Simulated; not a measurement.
**CsCl-type ThTe**

Level of theory: DFT, HSE06, scalar-relativistic, no spin polarisation; plane waves to 420 eV with PAW datasets, 6×6×6 k-mesh, Gaussian smearing of 0.05 eV; PAW files: the program's generated set soft_2.

```xyz
2
Lattice="3.8314 0.0000 0.0000 0.0000 3.8314 0.0000 0.0000 0.0000 3.8314" Properties=species:S:1:pos:R:3 pbc="T T T"
Th    0.0000    0.0000    0.0000
Te    1.9157    1.9157    1.9157
```

The start was a prototype's sites filled with these elements; the Crystallography Open Database holds the compound in this structure.

The volume is at zero pressure for this level.

The cell has space group Pm-3m (read at 0.01 Å). In it the stress is 0.00, 0.00, 0.00, 0.00, 0.00, 0.00 GPa and the largest force component 0.000 eV/Å. Each change below starts from this cell, without further relaxation. Stress is in GPa, positive in compression, in the order xx, yy, zz, yz, xz, xy; energies are counted from the cell above and are free energies with the smearing's entropy, which match forces and stress in a metal.

What happens when atom 2 (Te) is moved by 0.20 Å along y?

The energy changes by 89.8 meV per cell, and the force on it along the shift is -0.913 eV/Å (−F/u = 4.57 eV/Å²). Stress: 1.16, 0.96, 1.16, 0.00, 0.00, 0.00.
```
atom  Fx (eV/Å)      Fy     Fz
 Th1      0.000   0.913  0.000
 Te2      0.000  -0.913  0.000
```
In a harmonic crystal the energy would rise by −½F·u = ½ × 4.57 × 0.20² eV = 91.3 meV, which matches.

What stress follows from an engineering strain of 2 % in xz, atoms carried along?

0.04, 0.07, 0.04, 0.00, -1.30, 0.00 GPa; the energy changes by 4.6 meV per cell.
The change of the stress over the strain gives a clamped-atom stiffness of about 65 GPa for this component.

These numbers lack spin–orbit coupling. Pressures of hybrids are less tightly converged. For a metal under a hybrid functional this mesh is coarse.

Timing: 3 timed runs behind this (HSE06 single point; inputs of 2 atoms) took 49 s to 3.4 min of wall time each, on 4 threads of Arm Neoverse V1. Launch command: `dft run input.yaml --threads 4 --pin off --max-ram 8192MiB --backend cpu --events-out ev --progress --plain --runs-dir out`. The hosts were shared with other jobs. The program was a development build.
